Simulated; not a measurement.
# armchair GaN nanoribbon (N = 5, H edges): bands under strain, part 2 of 3

Aim: is the armchair GaN nanoribbon (N = 5, H edges) a metal or a semiconductor?

DFT PBE, plane waves, PAW; relaxation of a wire's period (the session's first sound run).

So far. Step 2 (Relaxing the period): The cell's length comes to 5.575 Å with spin left out.

**3. Bands of the perfect wire**

This step: DFT PBE, plane waves, PAW; bands of a perfect wire.

At the relaxed period the bands are computed along the axis; those that cross an energy going forward count the channels that a perfect wire would open there.

input.yaml

```yaml
crystal:
  lattice:
    - [16.059, 0.0, 0.0]
    - [0.0, 7.0, 0.0]
    - [0.0, 0.0, 5.5746869651]
  atoms:
    - { symbol: Ga, position: [0.298651951, 0.5, 0.998102172] }
    - { symbol: Ga, position: [0.499988347, 0.5, 0.005661721] }
    - { symbol: Ga, position: [0.701324743, 0.5, 0.998102172] }
    - { symbol: "N", position: [0.304275859, 0.5, 0.326470331] }
    - { symbol: "N", position: [0.499988347, 0.5, 0.338204132] }
    - { symbol: "N", position: [0.695700835, 0.5, 0.326470331] }
    - { symbol: H, position: [0.249481557, 0.5, 0.418613163] }
    - { symbol: H, position: [0.750495137, 0.5, 0.418613163] }
    - { symbol: Ga, position: [0.400535429, 0.5, 0.506127083] }
    - { symbol: Ga, position: [0.599441265, 0.5, 0.506127083] }
    - { symbol: "N", position: [0.399773095, 0.5, 0.838571558] }
    - { symbol: "N", position: [0.600203599, 0.5, 0.838571558] }
    - { symbol: H, position: [0.214260271, 0.5, 0.860903486] }
    - { symbol: H, position: [0.785716423, 0.5, 0.860903486] }
kpoints:
  mp_grid: { grid: [1, 1, 15] }
  band_path: { path: ["Γ", Z], npoints: 90 }
scf:
  occupations: { method: fermi_dirac, width: 0.05 }
hamiltonian:
  xc: pbe
output:
  dos: { e_range: [-5, 4] }
  write_potential: true
  write_density: true
  volumetric_format: npy
```

Command:

```sh
$ dft run input.yaml --threads 4 --pin off --max-ram 16384MiB --backend cpu --events-out ev --progress --plain --runs-dir out
```

Numbers of over 12 decimals in the logs are rounded to 6 here.

What it wrote:

```text
[...]
Crystal: 14 atoms, lattice volume = 626.667 Å³
Basis set: ecut = 420 eV, 12229 PW (Γ)
Bands: 61, of which v1, the nominal top of the filled ones, is band 47 counted from 1 (46 counted from 0)
Symmetry: 4 space group operations
[...]
k-points: 8 of 15 (time reversal used)
[...]
SCF iter   1: F=—  HF=-20899.331742 eV  |F-HF|=—  |Δ(HF+E_count)|=         —  Δρ=1.96e-3  dr2=1.73e-2  ethr=1.77e-3  ⟨swp⟩=6.1  Hψ=2158  notcnv=0  defer=8
[...]
SCF iter   8: F=-20899.345790 eV  HF=-20899.345790 eV  |F-HF|=2.50e-8  |Δ(HF+E_count)|=   7.49e-8  Δρ=1.44e-6  dr2=1.16e-8  ethr=1.06e-10  ⟨swp⟩=12.4  Hψ=2096  notcnv=0
SCF 1 converged in 8 iterations: F = -20899.345790 eV  dr2 = 1.16e-8
[...]
NSCF: frozen V_eff on 91 k-points
WARN: The output density's exchange-correlation potential varies sharply where the density is thin. Do not read a vacuum level from v_tot or v_xc, or from such a field of the output density. On a cell that repeats whose density bears no net charge and no dipole along the vacuum's axis use v_es (v_loc + v_h of the components); under efield.dipole_correction with no amplitude use v_es + v_field, which holds any externa [...]
SCF converged after 8 iterations
Free energy (F): -20899.345790 eV
[...]
Internal energy: -20899.345790 eV  (E = F + TS)
E sigma→0 (E₀):  -20899.345790 eV
Fermi energy:    -1.104606 eV
[...]
--- Band table (eV; the first three rows and the last of 8) ---
  k-point 0: bands = [... 43 lower, -3.2997, -2.9911, -2.7351, -2.5686, 0.3436, 1.7564, 1.9584, 1.9614, ... 10 higher]
  k-point 1: bands = [... 43 lower, -3.3378, -2.9888, -2.7676, -2.5865, 0.3751, 1.7518, 1.9581, 1.9594, ... 10 higher]
  k-point 2: bands = [... 43 lower, -3.4508, -2.9837, -2.8593, -2.6394, 0.4682, 1.7395, 1.9477, 1.9588, ... 10 higher]
  k-point 7: bands = [... 43 lower, -3.8292, -3.4222, -3.2425, -2.9180, 1.5525, 1.7638, 1.8219, 1.9461, ... 10 higher]
```

It took 61 s on 4 threads of Arm Neoverse V1, shared host; peak memory 2.2 GiB.

In the SCF lines HF is the Harris–Foulkes energy and dr2 the Hartree energy of the density residual, in eV; the loop may stop once dr2 is under the threshold and the program's other checks hold. Hψ counts applications of the Hamiltonian.

This step gave:

```
band gap : 2.912 eV
```

The electronic bands at the labelled points (eV, zero at the Fermi level):

| point | band 44 | band 45 | band 46 | band 47 | band 48 | band 49 | band 50 | band 51 |
| --- | --- | --- | --- | --- | --- | --- | --- | --- |
| Γ | -2.20 | -1.89 | -1.63 | -1.46 | 1.45 | 2.86 | 3.06 | 3.07 |
| halfway | -2.52 | -2.05 | -1.84 | -1.70 | 1.87 | 2.83 | 2.99 | 3.08 |
| Z | -2.81 | -2.28 | -2.18 | -1.81 | 2.73 | 2.86 | 2.87 | 3.07 |

The gap is 2.91 eV, with spin left out.

On this path the gap is direct, 2.91 eV, with the valence top at Γ and the conduction bottom at Γ.

**4. Strain along the wire, period over the relaxed period 0.96, k-mesh 1×1×12**

This step: DFT PBE, plane waves, PAW; relaxation at a fixed period.

The period is set to 0.96 times the relaxed one and the atoms relax within it: strain changes bond lengths and angles, which shifts the bands against each other. Against the first PBE run of this kind, the mesh along the wire has 12 points against 15.

The cell differs from the one that the last finished run ended in (c 5.575 → 5.352 Å).

Edit input.yaml of step 3 so:

```diff
@@ -4,3 +4,3 @@
     - [0.0, 7.0, 0.0]
-    - [0.0, 0.0, 5.5746869651]
+    - [0.0, 0.0, 5.3516994865]
   atoms:
@@ -21,3 +21,3 @@
 kpoints:
-  mp_grid: { grid: [1, 1, 15] }
+  mp_grid: { grid: [1, 1, 12] }
   band_path: { path: ["Γ", Z], npoints: 90 }
@@ -27,6 +27,6 @@
   xc: pbe
+relax:
+  max_steps: 40
+  f_tol: 0.02
 output:
-  dos: { e_range: [-5, 4] }
-  write_potential: true
-  write_density: true
-  volumetric_format: npy
+  stress: true
```

What it wrote:

```text
Warning: output.stress: scf.convergence.dr2_threshold = 1e-7 eV (the SCF's general default) is looser than the 1.4e-9 eV advised for a printed stress (1e-10 eV for each atom of the cell: 14). What an SCF threshold leaves in a stress goes as its square root, and in the free energy as the threshold itself, and one threshold admits the most on a small cell: [figures from the program's tests cut] Every solve of this run  [...]
[...]
Crystal: 14 atoms, lattice volume = 601.601 Å³
Basis set: ecut = 420 eV, 11767 PW (Γ), exchange–correlation on 216×96×72 points (8 copies of the dense FFT grid, shifted against one another)
Bands: 61, of which v1, the nominal top of the filled ones, is band 47 counted from 1 (46 counted from 0)
Symmetry: 4 space group operations
[...]
k-points: 7 of 12 (time reversal used)
[...]
SCF iter   1: F=—  HF=-20898.921418 eV  |F-HF|=—  |Δ(HF+E_count)|=         —  Δρ=1.96e-3  dr2=1.61e-2  ethr=1.77e-3  ⟨swp⟩=6.6  Hψ=1944  notcnv=0  defer=6
[...]
SCF iter   6: F=-20898.938103 eV  HF=-20898.938102 eV  |F-HF|=1.28e-6  |Δ(HF+E_count)|=   2.29e-6  Δρ=1.78e-5  dr2=1.66e-6  ethr=1.06e-8  ⟨swp⟩=3.0  Hψ=1758  notcnv=0
SCF 1 converged in 6 iterations: F = -20898.938103 eV  dr2 = 1.66e-6
[...]
relax step   1: F+E_penalty+E_count = -20898.93810290 eV  Δ(F+E_penalty+E_count) = +0.000e0 eV  max|allowed force component| = 1.304e0 eV/Å  Δτ_max = 0.0000 Å  (6 SCF iters, dr2 threshold 1.00e-5 eV, accepted)
[...]
SCF iter   5: F=-20899.097242 eV  HF=-20899.097280 eV  |F-HF|=3.73e-5  |Δ(HF+E_count)|=   1.99e-5  Δρ=8.42e-5  dr2=4.69e-5  ethr=1.06e-7  ⟨swp⟩=3.0  Hψ=1554  notcnv=0
SCF 2 converged in 5 iterations: F = -20899.097242 eV  dr2 = 4.69e-5
[...]
relax step   2: F+E_penalty+E_count = -20899.09724240 eV  Δ(F+E_penalty+E_count) = -1.591e-1 eV  max|allowed force component| = 6.444e-1 eV/Å  Δτ_max = 0.0655 Å  (5 SCF iters, dr2 threshold 1.00e-4 eV, accepted)
SCF iter   1: F=—  HF=-20899.175294 eV  |F-HF|=—  |Δ(HF+E_count)|=         —  Δρ=3.88e-3  dr2=5.82e-2  ethr=6.89e-4  ⟨swp⟩=4.0  Hψ=1076  notcnv=0  defer=63
[...]
SCF iter   6: F=-20899.160549 eV  HF=-20899.160550 eV  |F-HF|=8.77e-7  |Δ(HF+E_count)|=   7.80e-6  Δρ=2.16e-5  dr2=2.61e-6  ethr=2.76e-8  ⟨swp⟩=3.0  Hψ=1764  notcnv=0
SCF 3 converged in 6 iterations: F = -20899.160549 eV  dr2 = 2.61e-6
relax step   3: F+E_penalty+E_count = -20899.16054940 eV  Δ(F+E_penalty+E_count) = -6.331e-2 eV  max|allowed force component| = 1.316e-1 eV/Å  Δτ_max = 0.0526 Å  (6 SCF iters, dr2 threshold 2.60e-5 eV, accepted)
[...]
relax step   4: F+E_penalty+E_count = -20899.16146487 eV  Δ(F+E_penalty+E_count) = -9.155e-4 eV  max|allowed force component| = 5.836e-2 eV/Å  Δτ_max = 0.0224 Å  (5 SCF iters, dr2 threshold 1.08e-6 eV, accepted)
SCF iter   1: F=—  HF=-20899.162800 eV  |F-HF|=—  |Δ(HF+E_count)|=         —  Δρ=4.88e-4  dr2=1.28e-3  ethr=1.30e-5  ⟨swp⟩=2.0  Hψ=917  notcnv=0  defer=63
[...]
SCF iter   6: F=-20899.162430 eV  HF=-20899.162430 eV  |F-HF|=5.61e-9  |Δ(HF+E_count)|=   8.41e-9  Δρ=2.11e-6  dr2=1.94e-8  ethr=1.06e-10  ⟨swp⟩=5.0  Hψ=1504  notcnv=0
SCF 5 converged in 6 iterations: F = -20899.162430 eV  dr2 = 1.94e-8
relax step   5: F+E_penalty+E_count = -20899.16242951 eV  Δ(F+E_penalty+E_count) = -9.646e-4 eV  max|allowed force component| = 1.098e-2 eV/Å  Δτ_max = 0.0155 Å  (6 SCF iters, accepted)
[...]
the band table was solved once a step of the walk had ended and its energy, with any forces and stress, was formed, with the checks that follow a solve (2472 applications of the Hamiltonian). They found nothing against the state; the energy, forces and stress were not computed again (output.eigenvalues in the input reference)
[...]
SCF converged after 6 iterations
Free energy (F): -20899.162430 eV
[...]
Internal energy: -20899.162430 eV  (E = F + TS)
E sigma→0 (E₀):  -20899.162430 eV
Fermi energy:    -0.903853 eV
[...]
--- Forces (eV/Å), atoms counted from 1 ---
  atom   1  Ga    -0.01097525     0.00000000     0.00341749
  atom   2  Ga    -0.00000000     0.00000000    -0.00583328
  atom   3  Ga     0.01097525     0.00000000     0.00341749
  atom   4  N     -0.00822520     0.00000000     0.00344050
  atom   5  N      0.00000000     0.00000000     0.00289257
  atom   6  N      0.00822520     0.00000000     0.00344050
  atom   7  H      0.00487652     0.00000000    -0.00560833
  atom   8  H     -0.00487652     0.00000000    -0.00560833
  atom   9  Ga     0.00575464     0.00000000    -0.00394631
  atom  10  Ga    -0.00575464     0.00000000    -0.00394631
  atom  11  N      0.00988529     0.00000000     0.00133516
  atom  12  N     -0.00988529     0.00000000     0.00133516
  atom  13  H      0.00471273     0.00000000     0.00281653
  atom  14  H     -0.00471273     0.00000000     0.00281653
  max |Σ_I F_I| component: 3.06e-5 eV/Å
--- Stress (GPa, compression-positive) ---
       -0.000287       0.000000       0.000000
        0.000000       0.189929       0.000000
        0.000000       0.000000       2.332690
  P = ⅓ Tr σ = 0.8408 GPa (8.408 kbar)
--- Band table (eV; the first three rows and the last of 7) ---
  k-point 0: bands = [... 43 lower, -2.9328, -2.9176, -2.5302, -2.4176, 0.5956, 1.9457, 2.0533, 2.1339, ... 10 higher]
  k-point 1: bands = [... 43 lower, -2.9658, -2.9268, -2.5837, -2.4458, 0.6382, 1.9444, 2.0783, 2.1244, ... 10 higher]
  k-point 2: bands = [... 43 lower, -3.1185, -2.9115, -2.7339, -2.5284, 0.7669, 1.9421, 2.0704, 2.1088, ... 10 higher]
  k-point 6: bands = [... 43 lower, -3.7924, -3.2718, -3.1679, -2.8313, 1.8000, 1.8148, 1.9512, 2.1246, ... 10 higher]
--- Relaxed structure (5 steps of the walk, 5 accepted, 0 SCFs on fresh bases) ---
  F+E_penalty+E_count = -20899.16242951 eV   max|allowed force component| = 1.098e-2 eV/Å
  atoms:
    - { symbol: Ga, position: [0.293974, 0.5, 0.992662] }
    - { symbol: Ga, position: [0.499988347, 0.5, 0.00078205] }
    - { symbol: Ga, position: [0.706002, 0.5, 0.992662] }
    - { symbol: N, position: [0.299513, 0.5, 0.331980] }
    - { symbol: N, position: [0.499988347, 0.5, 0.342651] }
    - { symbol: N, position: [0.700464, 0.5, 0.331980] }
    - { symbol: H, position: [0.246624, 0.5, 0.436628] }
    - { symbol: H, position: [0.753353, 0.5, 0.436628] }
    - { symbol: Ga, position: [0.398707, 0.5, 0.501705] }
    - { symbol: Ga, position: [0.601269, 0.5, 0.501705] }
    - { symbol: N, position: [0.397591, 0.5, 0.844069] }
    - { symbol: N, position: [0.602386, 0.5, 0.844069] }
    - { symbol: H, position: [0.211313, 0.5, 0.841961] }
    - { symbol: H, position: [0.788664, 0.5, 0.841961] }
```

The job ended after 71 s (4 threads; peak memory 2.2 GiB; 4.7 min of CPU time).

The steps of the relaxation:

| step | energy less that of the first step (eV) | largest force component (eV/Å) |
| --- | --- | --- |
| 1 | 0.0000 | 1.3035 |
| 2 | -0.1591 | 0.6444 |
| 3 | -0.2224 | 0.1316 |
| 4 | -0.2234 | 0.0584 |
| 5 | -0.2243 | 0.0110 |

The run keeps the 4 symmetry operations that it works with, so distortions that break them were not tested.

The atoms that moved most (Å):

| atom | dx | dy | dz | length |
| --- | --- | --- | --- | --- |
| H13 | -0.047 | 0.000 | -0.101 | 0.112 |
| H14 | 0.047 | 0.000 | -0.101 | 0.112 |
| H8 | 0.046 | 0.000 | 0.096 | 0.107 |
| H7 | -0.046 | 0.000 | 0.096 | 0.107 |
| N6 | 0.076 | 0.000 | 0.029 | 0.082 |
| N4 | -0.076 | 0.000 | 0.029 | 0.082 |
| Ga1 | -0.075 | 0.000 | -0.029 | 0.081 |
| Ga3 | 0.075 | 0.000 | -0.029 | 0.081 |

The relaxed structure:

```xyz
14
Lattice="16.0590 0.0000 0.0000 0.0000 7.0000 0.0000 0.0000 0.0000 5.3517" Properties=species:S:1:pos:R:3
Ga    4.7209    3.5000    5.3124
Ga    8.0293    3.5000    0.0042
Ga   11.3377    3.5000    5.3124
N     4.8099    3.5000    1.7767
N     8.0293    3.5000    1.8338
N    11.2488    3.5000    1.7767
H     3.9605    3.5000    2.3367
H    12.0981    3.5000    2.3367
Ga    6.4028    3.5000    2.6850
Ga    9.6558    3.5000    2.6850
N     6.3849    3.5000    4.5172
N     9.6737    3.5000    4.5172
H     3.3935    3.5000    4.5059
H    12.6652    3.5000    4.5059
```

This step gave:

| Item | Value |
| --- | --- |
| band gap | 3.013 eV |

Electronic bands along the path, in eV, zero at the Fermi level:

| point | band 44 | band 45 | band 46 | band 47 | band 48 | band 49 | band 50 | band 51 |
| --- | --- | --- | --- | --- | --- | --- | --- | --- |
| Γ | -2.03 | -2.01 | -1.63 | -1.51 | 1.50 | 2.85 | 2.96 | 3.04 |
| halfway | -2.48 | -2.07 | -1.97 | -1.75 | 1.88 | 2.85 | 2.89 | 3.00 |
| Z | -2.89 | -2.37 | -2.26 | -1.93 | 2.70 | 2.72 | 2.85 | 3.03 |

The gap is 3.01 eV, against 2.91 eV under PBE at the relaxed period.

**5. At a strained period, period over the relaxed period 0.98, k-mesh 1×1×11**

The period is set to 0.98 times the relaxed one and the atoms relax within it: strain changes bond lengths and angles, which shifts the bands against each other. Against the first PBE run of this kind, the mesh along the wire has 11 points against 15.

The cell differs from the one that the last finished run ended in (c 5.352 → 5.463 Å).

Edit input.yaml of step 4 so:

```diff
@@ -4,3 +4,3 @@
     - [0.0, 7.0, 0.0]
-    - [0.0, 0.0, 5.3516994865]
+    - [0.0, 0.0, 5.4631932258]
   atoms:
@@ -21,3 +21,3 @@
 kpoints:
-  mp_grid: { grid: [1, 1, 12] }
+  mp_grid: { grid: [1, 1, 11] }
   band_path: { path: ["Γ", Z], npoints: 90 }
```

What it wrote:

```text
[...]
Crystal: 14 atoms, lattice volume = 614.134 Å³
Basis set: ecut = 420 eV, 11985 PW (Γ), exchange–correlation on 216×96×80 points (8 copies of the dense FFT grid, shifted against one another)
Bands: 61, of which v1, the nominal top of the filled ones, is band 47 counted from 1 (46 counted from 0)
Symmetry: 4 space group operations
[...]
- { symbol: N, position: [0.698096, 0.5, 0.329354] }
    - { symbol: H, position: [0.248012, 0.5, 0.427471] }
    - { symbol: H, position: [0.751965, 0.5, 0.427471] }
    - { symbol: Ga, position: [0.399672, 0.5, 0.504081] }
    - { symbol: Ga, position: [0.600305, 0.5, 0.504081] }
    - { symbol: N, position: [0.398722, 0.5, 0.841204] }
    - { symbol: N, position: [0.601255, 0.5, 0.841204] }
    - { symbol: H, position: [0.212979, 0.5, 0.851133] }
    - { symbol: H, position: [0.786998, 0.5, 0.851133] }
[key lines of the parts left out:]
SCF converged after 6 iterations
Free energy (F): -20899.299480 eV
Fermi energy:    -1.002368 eV
P = ⅓ Tr σ = 0.4531 GPa (4.531 kbar)
```

The job ended after 71 s (4 threads; peak memory 2.2 GiB; 4.7 min of CPU time).

Relaxation path:

| step | energy less that of the first step (eV) | largest force component (eV/Å) |
| --- | --- | --- |
| 1 | 0.0000 | 0.5750 |
| 2 | -0.0365 | 0.2880 |
| 3 | -0.0503 | 0.0562 |
| 4 | -0.0504 | 0.0374 |
| 5 | -0.0506 | 0.0124 |

The run keeps the 4 symmetry operations that it works with, so distortions that break them were not tested.

The atoms that moved most (Å):

| atom | dx | dy | dz | length |
| --- | --- | --- | --- | --- |
| H14 | 0.021 | 0.000 | -0.053 | 0.057 |
| H13 | -0.021 | 0.000 | -0.053 | 0.057 |
| H7 | -0.024 | 0.000 | 0.048 | 0.054 |
| H8 | 0.024 | 0.000 | 0.048 | 0.054 |
| N4 | -0.038 | 0.000 | 0.016 | 0.042 |
| N6 | 0.038 | 0.000 | 0.016 | 0.042 |
| Ga1 | -0.037 | 0.000 | -0.014 | 0.039 |
| Ga3 | 0.037 | 0.000 | -0.014 | 0.039 |

Final coordinates:

```cif
data_structure
_symmetry_space_group_name_H-M 'P 1'
_symmetry_Int_Tables_number 1
_cell_length_a 16.0590
_cell_length_b 7.0000
_cell_length_c 5.4632
_cell_angle_alpha 90.000
_cell_angle_beta 90.000
_cell_angle_gamma 90.000
_cell_volume 614.13
loop_
_atom_site_label
_atom_site_type_symbol
_atom_site_fract_x
_atom_site_fract_y
_atom_site_fract_z
_atom_site_occupancy
Ga1 Ga 0.29638 0.50000 0.99561 1
Ga2 Ga 0.49999 0.50000 0.00341 1
Ga3 Ga 0.70360 0.50000 0.99561 1
N4 N 0.30188 0.50000 0.32935 1
N5 N 0.49999 0.50000 0.34032 1
N6 N 0.69810 0.50000 0.32935 1
H7 H 0.24801 0.50000 0.42747 1
H8 H 0.75196 0.50000 0.42747 1
Ga9 Ga 0.39967 0.50000 0.50408 1
Ga10 Ga 0.60030 0.50000 0.50408 1
N11 N 0.39872 0.50000 0.84120 1
N12 N 0.60125 0.50000 0.84120 1
H13 H 0.21298 0.50000 0.85113 1
H14 H 0.78700 0.50000 0.85113 1
```

The electronic bands at the labelled points (eV, zero at the Fermi level):

| point | band 44 | band 45 | band 46 | band 47 | band 48 | band 49 | band 50 | band 51 |
| --- | --- | --- | --- | --- | --- | --- | --- | --- |
| Γ | -2.11 | -1.96 | -1.64 | -1.49 | 1.48 | 2.86 | 3.04 | 3.05 |
| halfway | -2.60 | -2.06 | -1.91 | -1.73 | 1.88 | 2.84 | 2.94 | 3.04 |
| Z | -2.86 | -2.33 | -2.23 | -1.88 | 2.72 | 2.79 | 2.86 | 3.07 |

The gap is 2.97 eV, against 2.91 eV under PBE at the relaxed period.

**6. At a strained period, period over the relaxed period 1.02, k-mesh 1×1×11**

The period is set to 1.02 times the relaxed one and the atoms relax within it: strain changes bond lengths and angles, which shifts the bands against each other. Against the first PBE run of this kind, the mesh along the wire has 11 points against 15.

The cell differs from the one that the last finished run ended in (c 5.463 → 5.686 Å).

Edit input.yaml of step 5 so:

```diff
@@ -4,3 +4,3 @@
     - [0.0, 7.0, 0.0]
-    - [0.0, 0.0, 5.4631932258]
+    - [0.0, 0.0, 5.6861807044]
   atoms:
```

What it wrote:

```text
[...]
Crystal: 14 atoms, lattice volume = 639.201 Å³
Basis set: ecut = 420 eV, 12501 PW (Γ), exchange–correlation on 216×96×80 points (8 copies of the dense FFT grid, shifted against one another)
Bands: 61, of which v1, the nominal top of the filled ones, is band 47 counted from 1 (46 counted from 0)
Symmetry: 4 space group operations
[...]
- { symbol: N, position: [0.693374, 0.5, 0.323832] }
    - { symbol: H, position: [0.250959, 0.5, 0.409895] }
    - { symbol: H, position: [0.749017, 0.5, 0.409895] }
    - { symbol: Ga, position: [0.401371, 0.5, 0.507704] }
    - { symbol: Ga, position: [0.598606, 0.5, 0.507704] }
    - { symbol: N, position: [0.400731, 0.5, 0.836096] }
    - { symbol: N, position: [0.599246, 0.5, 0.836096] }
    - { symbol: H, position: [0.215440, 0.5, 0.870919] }
    - { symbol: H, position: [0.784537, 0.5, 0.870919] }
[key lines of the parts left out:]
SCF converged after 5 iterations
Free energy (F): -20899.301666 eV
Fermi energy:    -1.213286 eV
P = ⅓ Tr σ = -0.3137 GPa (-3.137 kbar)
```

Run time: 69 s. Hardware: 4 threads; peak memory 2.3 GiB; 4.5 min of CPU time.

Relaxation path:

| step | energy less that of the first step (eV) | largest force component (eV/Å) |
| --- | --- | --- |
| 1 | 0.0000 | 0.4257 |
| 2 | -0.0309 | 0.2159 |
| 3 | -0.0409 | 0.0340 |
| 4 | -0.0410 | 0.0091 |

Forces are held to the 4 operations that the run works with; a distortion that breaks them can't arise in this run.

The atoms that moved most (Å):

| atom | dx | dy | dz | length |
| --- | --- | --- | --- | --- |
| H13 | 0.019 | 0.000 | 0.057 | 0.060 |
| H14 | -0.019 | 0.000 | 0.057 | 0.060 |
| H7 | 0.024 | 0.000 | -0.050 | 0.055 |
| H8 | -0.024 | 0.000 | -0.050 | 0.055 |
| N4 | 0.037 | 0.000 | -0.015 | 0.040 |
| N6 | -0.037 | 0.000 | -0.015 | 0.040 |
| Ga3 | -0.036 | 0.000 | 0.013 | 0.038 |
| Ga1 | 0.036 | 0.000 | 0.013 | 0.038 |

The relaxed structure:

```cif
data_structure
_symmetry_space_group_name_H-M 'P 1'
_symmetry_Int_Tables_number 1
_cell_length_a 16.0590
_cell_length_b 7.0000
_cell_length_c 5.6862
_cell_angle_alpha 90.000
_cell_angle_beta 90.000
_cell_angle_gamma 90.000
_cell_volume 639.20
loop_
_atom_site_label
_atom_site_type_symbol
_atom_site_fract_x
_atom_site_fract_y
_atom_site_fract_z
_atom_site_occupancy
Ga1 Ga 0.30090 0.50000 0.00045 1
Ga2 Ga 0.49999 0.50000 0.00740 1
Ga3 Ga 0.69908 0.50000 0.00045 1
N4 N 0.30660 0.50000 0.32383 1
N5 N 0.49999 0.50000 0.33626 1
N6 N 0.69337 0.50000 0.32383 1
H7 H 0.25096 0.50000 0.40989 1
H8 H 0.74902 0.50000 0.40989 1
Ga9 Ga 0.40137 0.50000 0.50770 1
Ga10 Ga 0.59861 0.50000 0.50770 1
N11 N 0.40073 0.50000 0.83610 1
N12 N 0.59925 0.50000 0.83610 1
H13 H 0.21544 0.50000 0.87092 1
H14 H 0.78454 0.50000 0.87092 1
```

The gap is 2.83 eV, against 2.91 eV under PBE at the relaxed period.

(Part 2 of 3 ends here.)

[Logs are printed without paths, hosts, clocks, repeated set-up lines and the standing remarks that a program may print on its own settings, such as how far it seeks lower states.]

[Hosts, paths, dates, database ids (printed as entryN), source tags and the programs' standing remarks are cut or masked in the printed files.]
